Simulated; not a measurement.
Computed with DFT PBE, scalar-relativistic, plane waves, PAW. Settings: cutoff 420 eV, Γ-centred meshes spaced at most about 0.3 Å⁻¹ (2π included), Gaussian smearing. No spin polarisation.

All energies are static (0 K, no zero-point motion).

**Question.** Which of these relaxed structures of Y₃AlN₄ is the lowest in energy?
A.

```
Y Al N
1.0
     3.42235    0.00000    0.00000
     0.00000    6.68377    0.00000
    -0.12395    0.00000    4.95168
Y Al N
3 1 4
Direct
  0.49676 0.74456 0.48647
  0.96416 0.00000 0.99011
  0.49676 0.25544 0.48647
  0.17345 0.50000 0.93729
  0.97856 0.00000 0.50356
  0.44093 0.25615 0.01326
  0.00850 0.50000 0.56957
  0.44093 0.74386 0.01326
```

B.

```
Y Al N
1.0
     3.33815    0.00000    0.00000
     0.00000    4.82421    0.00000
     0.00000    0.00000    6.67045
Y Al N
3 1 4
Direct
  0.50000 0.50000 0.24038
  0.00000 0.00000 0.50000
  0.50000 0.50000 0.75962
  0.00000 0.00000 0.00000
  0.00000 0.50000 0.50000
  0.50000 0.00000 0.77442
  0.00000 0.50000 0.00000
  0.50000 0.00000 0.22558
```

**Answer.** A. The other, B, lies 50 meV/atom higher. Forms: A Pm; B Pmmm. Counting N atoms around Al and Y (those within 1.25 times the shortest such distance or 1.15 times the sum of covalent radii, 1.27 where that leaves under three): A has Y 6, Al 3; B has Y 6, Al 6. Origin: A, invented, then shaken at random and relaxed again; B, invented. Shaken at random and relaxed again, B falls into A, 50 meV/atom lower, so it is a saddle point or a shallow minimum.

Cells without such a test can be saddle points. Some candidate types were left out of the draw beforehand, so a known form may be missing.
